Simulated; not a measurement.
# BeRu (P1) in the unnamed code: convergence with k mesh

Aim: find how far k mesh must go before the results for BeRu settle, at PBE. This setting moves, with any that are tied to it; all else stays.

Everything below comes from runs of the unnamed code. Logs are shortened: lines on timing, memory, paths and dates and some standing lists are left out, and cuts for length are marked.

**1. The cell of the first run**

The typed cell holds 2 atoms: a = 2.288 Å, b = 2.288 Å, c = 3.783 Å, α = 90.00°, β = 90.00°, γ = 90.00°.

The cell was built by a generator and needn't be a form met in nature.

The cell isn't the ideal one: atoms moved at random, drawn with an rms of 0.05 Å.

**2. With k mesh 4 × 4 × 2**

File input.yaml:

```yaml
crystal:
  lattice:
    - [2.28834555, 0.0, 0.0]
    - [0.0, 2.28834555, 0.0]
    - [0.0, 0.0, 3.78291663]
  atoms:
    - { symbol: Be, position: [0.488759, 0.495631, -5.1e-05] }
    - { symbol: Ru, position: [0.487824, 0.503829, 0.497879] }
hamiltonian:
  xc: pbe
  pseudopotentials: { kind: paw, source: jth }
kpoints:
  mp_grid: { grid: [4, 4, 2] }
scf:
  occupations: { method: gaussian, width: 0.1 }
output:
  forces: true
  stress: true
  eigenvalues: true
```

Potentials or basis: JTH PAW.

On the command line:

```bash
> dft run input.yaml --threads 2 --pin off --max-ram 5632MiB --backend cpu --events-out ev --progress --plain --runs-dir out
```

Run time: 2 s. Hardware: 2 threads of Arm Neoverse V1, shared host; peak memory 0.39 GiB.

What came out:

| Item | Value |
| --- | --- |
| Free energy | -6271.6090 eV |
| Pressure | 95.0 GPa |
| Largest force | 0.341 eV/Å |
| Band gap on the k mesh | none (metal or under the smearing width) |

**3. With k mesh 4 × 4 × 3**

input.yaml: that of step 2 with these lines changed.

```diff
@@ -12,3 +12,3 @@
 kpoints:
-  mp_grid: { grid: [4, 4, 2] }
+  mp_grid: { grid: [4, 4, 3] }
 scf:
```

Potentials or basis: JTH PAW.

On the command line:

```bash
> dft run input.yaml --threads 2 --pin off --max-ram 5632MiB --backend cpu --events-out ev --progress --plain --runs-dir out
```

Run time: 3.5 s. Hardware: 2 threads of Arm Neoverse V1, shared host; peak memory 0.41 GiB.

What came out:

* Free energy: -6271.2595 eV
* Pressure: 99.9 GPa
* Largest force: 0.361 eV/Å
* Band gap on the k mesh: none (metal or under the smearing width)

**4. With k mesh 5 × 5 × 4**

input.yaml: that of step 3 with these lines changed.

```diff
@@ -12,3 +12,3 @@
 kpoints:
-  mp_grid: { grid: [4, 4, 3] }
+  mp_grid: { grid: [5, 5, 4] }
 scf:
```

On the command line:

```bash
> dft run input.yaml --threads 2 --pin off --max-ram 5632MiB --backend cpu --events-out ev --progress --plain --runs-dir out
```

Wall time 5.1 s (2 threads of Arm Neoverse V1, shared host); peak memory 0.49 GiB.

What came out:

```
Free energy            : -6271.5625 eV
Pressure               : 93.8 GPa
Largest force          : 0.333 eV/Å
Band gap on the k mesh : none (metal or under the smearing width)
```

**5. With k mesh 7 × 7 × 4**

input.yaml: that of step 4 with these lines changed.

```diff
@@ -12,3 +12,3 @@
 kpoints:
-  mp_grid: { grid: [5, 5, 4] }
+  mp_grid: { grid: [7, 7, 4] }
 scf:
```

On the command line:

```bash
> dft run input.yaml --threads 2 --pin off --max-ram 5632MiB --backend cpu --events-out ev --progress --plain --runs-dir out
```

It took 9.1 s on 2 threads of Arm Neoverse V1, shared host; peak memory 0.59 GiB.

What came out:

```yaml
Free_energy: -6271.3205 eV
Pressure: 95.1 GPa
Largest_force: 0.327 eV/Å
Band_gap_on_the_k_mesh: none (metal or under the smearing width)
```

**6. With k mesh 8 × 8 × 5**

input.yaml: that of step 5 with these lines changed.

```diff
@@ -12,3 +12,3 @@
 kpoints:
-  mp_grid: { grid: [7, 7, 4] }
+  mp_grid: { grid: [8, 8, 5] }
 scf:
```

Potentials or basis: JTH PAW.

On the command line:

```bash
> dft run input.yaml --threads 2 --pin off --max-ram 5632MiB --backend cpu --events-out ev --progress --plain --runs-dir out
```

Run time: 15 s. Hardware: 2 threads of Arm Neoverse V1, shared host; peak memory 0.73 GiB.

It converged, with:

```yaml
Free_energy: -6271.4439 eV
Pressure: 93.8 GPa
Largest_force: 0.325 eV/Å
Band_gap_on_the_k_mesh: none (metal or under the smearing width)
```

**7. With k mesh 10 × 10 × 6**

input.yaml: that of step 6 with these lines changed.

```diff
@@ -12,3 +12,3 @@
 kpoints:
-  mp_grid: { grid: [8, 8, 5] }
+  mp_grid: { grid: [10, 10, 6] }
 scf:
```

On the command line:

```bash
> dft run input.yaml --threads 2 --pin off --max-ram 5632MiB --backend cpu --events-out ev --progress --plain --runs-dir out
```

Run time: 27 s. Hardware: 2 threads of Arm Neoverse V1, shared host; peak memory 1 GiB.

The run converged. Its results:

* Free energy: -6271.3642 eV
* Pressure: 94.0 GPa
* Largest force: 0.321 eV/Å
* Band gap on the k mesh: none (metal or under the smearing width)

**8. With k mesh 13 × 13 × 8**

input.yaml: that of step 7 with these lines changed.

```diff
@@ -12,3 +12,3 @@
 kpoints:
-  mp_grid: { grid: [10, 10, 6] }
+  mp_grid: { grid: [13, 13, 8] }
 scf:
```

On the command line:

```bash
> dft run input.yaml --threads 2 --pin off --max-ram 5632MiB --backend cpu --events-out ev --progress --plain --runs-dir out
```

Wall time 64 s (2 threads of Arm Neoverse V1, shared host); peak memory 1.9 GiB.

The run converged. Its results:

* Free energy: -6271.3786 eV
* Pressure: 93.9 GPa
* Largest force: 0.322 eV/Å
* Band gap on the k mesh: none (metal or under the smearing width)

**9. With k mesh 16 × 16 × 10**

input.yaml: that of step 8 with these lines changed.

```diff
@@ -12,3 +12,3 @@
 kpoints:
-  mp_grid: { grid: [13, 13, 8] }
+  mp_grid: { grid: [16, 16, 10] }
 scf:
```

Potentials or basis: JTH PAW.

On the command line:

```bash
> dft run input.yaml --threads 2 --pin off --max-ram 5632MiB --backend cpu --events-out ev --progress --plain --runs-dir out
```

It took 2 min on 2 threads of Arm Neoverse V1, shared host; peak memory 3.2 GiB.

It converged, with:

| Property | Result |
| --- | --- |
| Free energy | -6271.3898 eV |
| Pressure | 94.1 GPa |
| Largest force | 0.324 eV/Å |
| Band gap on the k mesh | none (metal or under the smearing width) |

**10. With k mesh 19 × 19 × 12**

input.yaml: that of step 9 with these lines changed.

```diff
@@ -12,3 +12,3 @@
 kpoints:
-  mp_grid: { grid: [16, 16, 10] }
+  mp_grid: { grid: [19, 19, 12] }
 scf:
```

Potentials or basis: JTH PAW.

On the command line:

```bash
> dft run input.yaml --threads 2 --pin off --max-ram 5632MiB --backend cpu --events-out ev --progress --plain --runs-dir out
```

What it wrote:

```text
Warning: the checks of this Be dataset prove no rule for summing its radial tables, as where they were carried onto another mesh than they were made on, and Gregory's rule is taken, under which a leading mesh point left out moves its sums only by what lay on the interval it spanned. That does not make them correct, and they differ from Quantum ESPRESSO's on this file; a re-export a fraction of a mesh step off can move them. hamiltonian.pseudopotentials.radial_quadrature: simpson_from_first_knot sums it by `pw.x`'s rule; on a PAW file no value gives `pw.x`'s numbers. What more to know: hamiltonian.pseudopotentials.radial_quadrature, in the input reference
Warning: the checks of this Ru dataset prove no rule for summing its radial tables, as where they were carried onto another mesh than they were made on, and Gregory's rule is taken, under which a leading mesh point left out moves its sums only by what lay on the interval it spanned. That does not make them correct, and they differ from Quantum ESPRESSO's on this file; a re-export a fraction of a mesh step off can move them. hamiltonian.pseudopotentials.radial_quadrature: simpson_from_first_knot sums it by `pw.x`'s rule; on a PAW file no value gives `pw.x`'s numbers. What more to know: hamiltonian.pseudopotentials.radial_quadrature, in the input reference
Warning: RAYON_NUM_THREADS=2 ignored (pool sized by the plan → 2); use --threads N
Engine: dft, aarch64-unknown-linux-gnu
Pseudopotentials: kind: paw
Pseudopotential: Be, paw, valence charge 4, recommended cutoff 1080 eV (normal), Be.paw
Pseudopotential: Ru, paw, valence charge 16, recommended cutoff 1800 eV (normal), Ru.paw
Functional definition: PBE
  parameter kappa = 0.804
  parameter beta = 0.06672455060314922
  exchange = pbe_x(kappa = kappa, mu = beta*pi^2/3)
  correlation = pbe_c(beta = beta)
Crystal: 2 atoms, lattice volume = 19.809 Å³
Basis set: ecut = 1800 eV, 3419 PW (Γ), exchange–correlation on 80×80×144 points (8 copies of the dense FFT grid, shifted against one another)
Bands: 14, of which v1, the nominal top of the filled ones, is band 10 counted from 1 (9 counted from 0)
Symmetry: 1 space group operations
Space group: P1 (ITA 1), of the structure as read, at distance tolerance 2.7e-5 Å
k-points: 2167 of 4332 (time reversal used)
Non-local potential: Be, projectors of the file, l = 0: 2, l = 1: 2
Non-local potential: Ru, projectors of the file, l = 0: 2, l = 1: 2, l = 2: 2
PAW form: soft (Blöchl's): semilocal exchange-correlation on the pseudo side does not see the compensation charge
PAW one-centre angular grid: Be, 110 points (default); XC on 64 Gauss nodes
PAW one-centre angular grid: Ru, 590 points (default); XC on 64 Gauss nodes
Initial density: superposition of atomic densities (chi_scale 0.1, normalization cell, long waves kept (reshape's long-wave potential 0.00 eV rms))
Initial wavefunctions: pseudopotential atomic-orbital guess
Functional: x = pbe(κ = 0.804, μ = 0.2195149727645171), c = pbe(β = 0.06672455060314922)
SCF iter   1: F=—  HF=-6272.815187 eV  |F-HF|=—  |Δ(HF+E_count)|=         —  Δρ=1.48e-1  dr2=7.32e0  ethr=3.10e-3  ⟨swp⟩=7.6  Hψ=214759  notcnv=0
preconditioner: auto → none  [metal: Δε(μ)=0.021 eV  Ē_g=9.068 eV  σ=0.100 eV  W_gap=0.12  n_scr=2 (ndim 8)  ℏωp=26.4 eV  f_vac=0.000  D(μ)=1.25/eV (n_scr^D=16)  sad-step TF]
SCF iter   2: F=—  HF=-6272.024240 eV  |F-HF|=—  |Δ(HF+E_count)|=   7.91e-1  Δρ=9.82e-2  dr2=3.36e0  ethr=3.10e-3  ⟨swp⟩=2.0  Hψ=55626  notcnv=0  defer=265
SCF iter   3: F=—  HF=-6271.390262 eV  |F-HF|=—  |Δ(HF+E_count)|=   6.34e-1  Δρ=9.33e-3  dr2=1.17e-2  ethr=3.10e-3  ⟨swp⟩=3.6  Hψ=58225  notcnv=0  defer=266
SCF iter   4: F=—  HF=-6271.389527 eV  |F-HF|=—  |Δ(HF+E_count)|=   7.36e-4  Δρ=3.12e-3  dr2=2.43e-3  ethr=5.84e-5  ⟨swp⟩=2.4  Hψ=69472  notcnv=0  defer=238
SCF iter   5: F=—  HF=-6271.388636 eV  |F-HF|=—  |Δ(HF+E_count)|=   8.91e-4  Δρ=3.68e-4  dr2=1.54e-5  ethr=1.22e-5  ⟨swp⟩=2.5  Hψ=46826  notcnv=0  defer=238
SCF iter   6: F=—  HF=-6271.388656 eV  |F-HF|=—  |Δ(HF+E_count)|=   2.01e-5  Δρ=9.35e-5  dr2=3.16e-6  ethr=7.68e-8  ⟨swp⟩=2.1  Hψ=43453  notcnv=0  defer=238
SCF iter   7: F=—  HF=-6271.388655 eV  |F-HF|=—  |Δ(HF+E_count)|=   6.33e-7  Δρ=3.69e-5  dr2=4.25e-7  ethr=1.58e-8  ⟨swp⟩=2.0  Hψ=40562  notcnv=0  defer=238
SCF iter   8: F=-6271.388655 eV  HF=-6271.388655 eV  |F-HF|=1.12e-9  |Δ(HF+E_count)|=   7.96e-8  Δρ=4.13e-6  dr2=9.42e-10  ethr=5.00e-10  ⟨swp⟩=7.3  Hψ=168078  notcnv=0
SCF 1 converged in 8 iterations: F = -6271.388655 eV  dr2 = 9.42e-10
SCF converged after 8 iterations
Free energy (F): -6271.388655 eV
Harris-Foulkes:  -6271.388655 eV  (|F-HF|=1.12e-9)
Internal energy: -6271.381821 eV  (E = F + TS)
E sigma→0 (E₀):  -6271.385238 eV
Entropy (-TS):   -0.006834 eV (-3.417 meV/atom)
Fermi energy:    20.475826 eV
--- Per-component energies (eV) ---
  E_band       = -239.370987
  E_kinetic    = 386.362926
  E_local      = -1662.278659  (includes V_loc(G=0)·N_el)
  E_nonlocal   = 234.514175
  E_hartree    = 595.675827
  E_xc         = -133.639947
  E_vxc        = -174.299695  (∫ρ·V_xc dr)
  E_paw        = -3506.769911  (= ΣΔE_a)
  E_vpaw       = -215.021521  (= ΣTr[D̂ρ^β])
  E_aug_tail   = 0.000093  (compensation charges beyond the density's cutoff)
  E_ewald      = -2185.246324
  E_smearing   = -0.006834  (= −TS)
  E_closure    = -0.000000  (closes the sum)
  Σ components = -6271.388655   (vs F -6271.388655, Δ=0.00e0)
--- Forces (eV/Å), atoms counted from 1 ---
  atom   1  Be     0.01320604    -0.11573473    -0.30242011
  atom   2  Ru    -0.01320604     0.11573470     0.30243713
  max |Σ_I F_I| component: 1.70e-5 eV/Å
--- Stress (GPa, compression-positive) ---
       75.219874      -0.001350      -0.005728
       -0.001350      75.247979       0.050205
       -0.005728       0.050205     132.456264
  P = ⅓ Tr σ = 94.3080 GPa (943.080 kbar)
--- Band table (eV; the first three rows and the last of 2167) ---
  k-point 0: bands = ["-79.8090", "-52.9706", "-23.1995", "-21.7488", "-21.7488", "10.8041", "13.4778", "13.8987", "20.0626", "20.8460", "20.8483", "23.3729", "28.2263", "32.1811"]
  k-point 1: bands = ["-79.8089", "-52.9708", "-23.1978", "-21.7488", "-21.7488", "10.8885", "13.4799", "13.8885", "19.6439", "20.8166", "20.8179", "23.3732", "28.7461", "32.3171"]
  k-point 2: bands = ["-79.8088", "-52.9714", "-23.1931", "-21.7486", "-21.7486", "11.1414", "13.4856", "13.8606", "18.6317", "20.7383", "20.7387", "23.3739", "30.0396", "32.7040"]
  k-point 2166: bands = ["-79.8027", "-52.6006", "-24.0433", "-22.8921", "-21.5935", "14.1493", "15.2063", "15.6921", "16.9558", "19.3225", "21.1765", "24.7312", "27.1388", "28.2134"]
```

It took 3.4 min on 2 threads of Arm Neoverse V1, shared host; peak memory 4.9 GiB.

What came out:

```yaml
Free_energy: -6271.3887 eV
Pressure: 94.3 GPa
Largest_force: 0.324 eV/Å
Band_gap_on_the_k_mesh: none (metal or under the smearing width)
```

**11. The series at a glance**

| k mesh | energy less the tightest run, at zero smearing (meV/atom) | pressure (GPa) | largest force (eV/Å) | SCF cycles | CPU time (s) | peak memory (GiB) |
| --- | --- | --- | --- | --- | --- | --- |
| 4 × 4 × 2 | -111.78 | 94.99 | 0.341 | 8 | 3.8 | 0.39 |
| 4 × 4 × 3 | 65.70 | 99.87 | 0.361 | 10 | 6.8 | 0.41 |
| 5 × 5 × 4 | -85.36 | 93.77 | 0.333 | 8 | 10 | 0.49 |
| 7 × 7 × 4 | 35.53 | 95.14 | 0.327 | 8 | 18 | 0.59 |
| 8 × 8 × 5 | -27.94 | 93.85 | 0.325 | 8 | 30 | 0.73 |
| 10 × 10 × 6 | 11.79 | 94.05 | 0.321 | 8 | 54 | 1 |
| 13 × 13 × 8 | 5.55 | 93.89 | 0.322 | 8 | 130 | 1.9 |
| 16 × 16 × 10 | -0.43 | 94.07 | 0.324 | 8 | 230 | 3.2 |
| 19 × 19 × 12 | 0.00 | 94.31 | 0.324 | 8 | 400 | 4.9 |

Against the tightest run, the energy stays within 1 meV/atom from 16 × 16 × 10 on; the largest force stays within 0.005 eV/Å from 7 × 7 × 4 on. Not settled before the last step: the pressure (to 0.1 GPa). Meshes of other sizes hit other points, so gaps and Fermi surfaces needn't settle smoothly. The tightest run that finished is the yardstick and may itself not be fully converged.
